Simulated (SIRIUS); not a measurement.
TePd: single point with PBE

TePd:

```
CELL_PARAMETERS angstrom
3.63109 0.00000 0.00000
0.00000 3.63109 0.00000
0.00000 0.00000 3.63109
ATOMIC_POSITIONS crystal
Pd 0.00906 0.00193 0.99742
Te 0.48858 0.50160 0.50026
```

The cell comes from a database or a generator and needn't be the stable form of this composition.

The cell isn't the ideal one: atoms moved at random, drawn with an rms of 0.05 Å.

```json
{
  "Program": "SIRIUS 7.10.0",
  "Task": "single point",
  "Functional": "PBE",
  "Potentials or basis": "PseudoDojo 0.4.1 PBE standard (scalar relativistic)",
  "Cutoff": "1127 eV",
  "Density cutoff": "4507 eV",
  "k mesh": "7 × 7 × 7",
  "Occupations": "fermi-dirac, width 0.05 eV",
  "Spin": "no spin polarisation",
  "Libxc names": "[\"XC_GGA_X_PBE\", \"XC_GGA_C_PBE\"]",
  "Energy tol": "1e-08 Ha",
  "Density tol": "1e-06",
  "Mixer": "anderson",
  "Mixing beta": "0.7",
  "Max scf": "100",
  "Radial cutoff for the potentials' integrals": "6.5 bohr"
}
```

| Property | Result |
| --- | --- |
| Pressure | -10.4 GPa |
| Largest force | 0.067 eV/Å |
| Band gap on the k mesh | none (metal or under the smearing width) |

Forces in eV/Å, atoms in the order of the input:
```
Pd   0.066  0.001 -0.009
Te  -0.066 -0.001  0.009
```

Run time: 7.2 min on 1 thread of Arm Neoverse V2 (shared host), peak memory 1.5 GiB.

Caveat: this set's palladium file may shift the pressure by some GPa. The run has no spin-orbit coupling, so splittings on Te are missing.
